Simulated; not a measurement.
A relaxed cell of InGaN₂ is given with its symmetry left out. The cell was found from a structure generator's guess, not taken from experiment.

Theory: DFT PBE, scalar-relativistic, plane waves, PAW. Cutoff 420 eV, Γ-centred mesh, Gaussian smearing, no spin polarisation.

```
In Ga N
1.0
     1.69601    0.97919    5.57656
    -1.69601    0.97919    5.57656
     0.00000   -1.95838    5.57656
In Ga N
1 1 2
Cartesian
  0.0000 0.0000 16.7224
  0.0000 0.0000 8.3485
  0.0000 0.0000 6.4056
  0.0000 0.0000 14.5301
```

Energies over the elements count from the elements' standard structures at the same level (N₂ as a molecule), with no fitted energy shifts.

Q: What space group does it have?

A: R3m (No. 160), with In and Ga ordered on zinc blende sites. Conventional cell: a = 3.392 Å, c = 16.730 Å. Around In lie 4 N at 2.13–2.19 Å; around Ga lie 4 N at 1.94–2.05 Å; N on its first site is surrounded by 1 Ga at 1.94 Å and 3 In at 2.13 Å; around N on its second site lie 3 Ga at 2.05 Å and 1 In at 2.19 Å.

Q: What is its formation energy per atom?

A: −0.082 eV/atom.

Q: Is it a metal?

A: No, the gap on the 12×12×12 mesh is 0.11 eV.

The last run used a 12×12×12 mesh for its 4-atom cell and Gaussian smearing of 0.01 eV. Kohn–Sham gaps at this level usually fall short of measured ones. Small gaps are read on the mesh alone, and bands can cross between its points. A later test with randomly moved atoms came back to the same energy, though modes that don't fit the test's cell weren't probed. Another cell of InGaN2 relaxed alike, in P-4m2, lies 26 meV/atom lower, so this cell isn't the stable form at this level.

Wall time of the runs with 4 atoms in the input, where recorded: PBE single point (2 runs), 4.9 to 20 s each; PBE cell relaxation (3 runs), 41 to 93 s each. They ran on one thread of Arm Neoverse V1. Launch command: `dft run input.yaml --threads 1 --pin off --max-ram 2560MiB --backend cpu --events-out ev --progress --plain --runs-dir out`. The times give a sense of scale, and aren't a controlled comparison. The hosts were shared, and the program was a development build.
